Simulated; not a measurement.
An input:

```yaml
crystal:
  lattice:
    - [0.0, 3.4382000076, 3.4382000076]
    - [3.4382000076, 0.0, 3.4382000076]
    - [3.4382000076, 3.4382000076, 0.0]
  atoms:
    - { symbol: Lu, position: [0.125, 0.125, 0.125] }
    - { symbol: Lu, position: [0.875, 0.875, 0.875] }
hamiltonian:
  xc: pbesol
  pseudopotentials:
    kind: paw
    paw:
      Lu: "pseudopotentials/Lu.paw"
basis:
  ecutwfc: 420
  fft_grid_basis: typed
kpoints:
  mp_grid: { grid: [9, 9, 9], shift: [0, 0, 0] }
magnetization:
  spin_polarized: false
scf:
  occupations: { method: fermi_dirac, width: 0.1 }
  lower_state_search: "off"
output:
  stress: true
  write_density: true
  write_potential: true
  elf: true
  volumetric_format: npy
```

Output

```
Warning: the record states the generating functional pbe (its physics header spells it `PBE`), which answers neither for hamiltonian.xc's functional nor for the pbesol family's — results may be inconsistent (PPs are generated against a specific XC)
band count auto-derived: 31 (N_el = 50.0; filled up to band 25; 30 by the electrons, moments and atoms)
Engine: dft, aarch64-unknown-linux-gnu
Pseudopotentials: kind: paw
Pseudopotential: Lu, paw, valence charge 25, recommended cutoff 420 eV (normal) 
Functional definition: PBEsol
  exchange = pbesol_x
  correlation = pbesol_c
Crystal: 2 atoms, lattice volume = 81.287 Å³
Basis set: ecut = 420 eV, 1639 PW (Γ)
Bands: 31, of which v1, the nominal top of the filled ones, is band 25 counted from 1 (24 counted from 0)
Symmetry: 48 space group operations
Space group: Fd-3m (ITA 227), of the structure as read, at distance tolerance 4.3e-5 Å
k-points: 35 of 729
Non-local potential: Lu, projectors of the file, l = 0: 3, l = 1: 2, l = 2: 2, l = 3: 3
PAW form: soft (Blöchl's): semilocal exchange-correlation on the pseudo side does not see the compensation charge
PAW frozen core: Lu, regenerated for the run's functional, and the local potential with it (the file was generated under x = pbe(κ = 0.804, μ = 0.2195149727645171), c = pbe(β = 0.06672455060314922))
PAW one-centre angular grid: Lu, 590 points (default); XC on 64 Gauss nodes
Initial density: superposition of atomic densities (neutral atoms: chi_scale 0, normalization atom), corrected by the library's trained network
Initial wavefunctions: pseudopotential atomic-orbital guess
Functional: x = pbesol(κ = 0.804, μ = 0.12345679012345678), c = pbesol(β = 0.046)
SCF iter   1: F=—  HF=-29218.757954 eV  |F-HF|=—  |Δ(HF+E_count)|=         —  Δρ=2.76e-3  dr2=5.04e-3  ethr=1.77e-3  ⟨swp⟩=5.8  Hψ=4790  notcnv=0
SCF iter   2: F=—  HF=-29218.761845 eV  |F-HF|=—  |Δ(HF+E_count)|=   3.89e-3  Δρ=3.02e-3  dr2=5.16e-3  ethr=1.01e-5  ⟨swp⟩=4.3  Hψ=3820  notcnv=0
SCF iter   3: F=—  HF=-29218.753478 eV  |F-HF|=—  |Δ(HF+E_count)|=   8.37e-3  Δρ=1.16e-3  dr2=8.12e-4  ethr=1.01e-5  ⟨swp⟩=3.0  Hψ=2503  notcnv=0
SCF iter   4: F=—  HF=-29218.753180 eV  |F-HF|=—  |Δ(HF+E_count)|=   2.98e-4  Δρ=2.19e-4  dr2=2.91e-5  ethr=1.62e-6  ⟨swp⟩=3.3  Hψ=3114  notcnv=0
SCF iter   5: F=—  HF=-29218.753181 eV  |F-HF|=—  |Δ(HF+E_count)|=   1.17e-6  Δρ=6.90e-5  dr2=2.10e-6  ethr=5.82e-8  ⟨swp⟩=2.1  Hψ=1559  notcnv=0
SCF iter   6: F=—  HF=-29218.753177 eV  |F-HF|=—  |Δ(HF+E_count)|=   3.53e-6  Δρ=1.54e-5  dr2=8.56e-8  ethr=2.00e-10  ⟨swp⟩=13.9  Hψ=13834  notcnv=0
SCF iter   7: F=-29218.753177 eV  HF=-29218.753177 eV  |F-HF|=2.46e-9  |Δ(HF+E_count)|=   1.94e-7  Δρ=3.28e-6  dr2=5.81e-9  ethr=1.71e-10  ⟨swp⟩=11.8  Hψ=11652  notcnv=0
SCF 1 converged in 7 iterations: F = -29218.753177 eV  dr2 = 5.81e-9
SCF converged after 7 iterations
Free energy (F): -29218.753177 eV
Harris-Foulkes:  -29218.753177 eV  (|F-HF|=2.46e-9)
Internal energy: -29218.617557 eV  (E = F + TS)
E sigma→0 (E₀):  -29218.685367 eV
Entropy (-TS):   -0.135620 eV (-67.810 meV/atom)
Fermi energy:    8.681797 eV
--- Per-component energies (eV) ---
  E_band       = -285.364807
  E_kinetic    = 834.061393
  E_local      = -15991.973641  (includes V_loc(G=0)·N_el)
  E_nonlocal   = 1170.242436
  E_hartree    = 6759.331236
  E_xc         = -428.685775
  E_vxc        = -509.446313  (∫ρ·V_xc dr)
  E_paw        = -14513.778561  (= ΣΔE_a)
  E_vpaw       = 693.079209  (= ΣTr[D̂ρ^β])
  E_aug_tail   = 0.000062  (compensation charges beyond the density's cutoff)
  E_ewald      = -7050.199044
  E_core_change = 2.384335  (= ΣΔE_core)
  E_smearing   = -0.135620  (= −TS)
  E_closure    = 0.000000  (closes the sum)
  Σ components = -29218.753177   (vs F -29218.753177, Δ=0.00e0)
--- Stress (GPa, compression-positive) ---
        1.407146       0.000000      -0.000000
       -0.000000       1.407146       0.000000
       -0.000000       0.000000       1.407146
  P = ⅓ Tr σ = 1.4071 GPa (14.071 kbar)
--- Band table (eV; the first three rows and the last of 35) ---
  k-point 0: bands = ["-48.1487", "-48.0181", "-19.0359", "-19.0359", "-19.0359", "-18.5280", "-18.5280", "-18.5280", "3.0122", "3.0857", "3.0857", "3.0857", "3.1140", "3.1140", "3.1140", "3.1720", "3.1720", "3.1720", "3.1966", "3.1966", "3.1966", "3.2032", "3.9530", "8.9466", "8.9466", "9.3230", "9.3230", "9.3230", "10.9221", "10.9221", "10.9221"]
  k-point 1: bands = ["-48.1458", "-48.0210", "-19.0429", "-19.0429", "-19.0347", "-18.5307", "-18.5208", "-18.5208", "3.0189", "3.0848", "3.0848", "3.0860", "3.1130", "3.1178", "3.1178", "3.1681", "3.1681", "3.1710", "3.1956", "3.1956", "3.1964", "3.2018", "4.0980", "8.8347", "8.8347", "9.2677", "9.5142", "9.5142", "10.5528", "10.9105", "10.9105"]
  k-point 2: bands = ["-48.1377", "-48.0292", "-19.0597", "-19.0597", "-19.0316", "-18.5371", "-18.5033", "-18.5033", "3.0329", "3.0847", "3.0847", "3.0867", "3.1101", "3.1244", "3.1244", "3.1599", "3.1599", "3.1679", "3.1923", "3.1923", "3.1959", "3.1985", "4.5189", "8.7449", "8.7449", "9.1320", "9.7322", "9.7322", "9.7379", "10.9890", "10.9890"]
  k-point 34: bands = ["-48.0923", "-48.0749", "-19.1503", "-19.1374", "-18.8340", "-18.7424", "-18.4240", "-18.4123", "3.0700", "3.0786", "3.0950", "3.1017", "3.1097", "3.1188", "3.1308", "3.1446", "3.1490", "3.1586", "3.1689", "3.1776", "3.1890", "3.1930", "7.1156", "7.8291", "7.9101", "8.1001", "9.7818", "10.0130", "10.0770", "10.5559", "12.4108"]
```

Time and hardware: the PBEsol equation of state behind this (2 atoms in its input) took 5.1 s (wall time) on 2 threads (processor not recorded). The program was a development build.
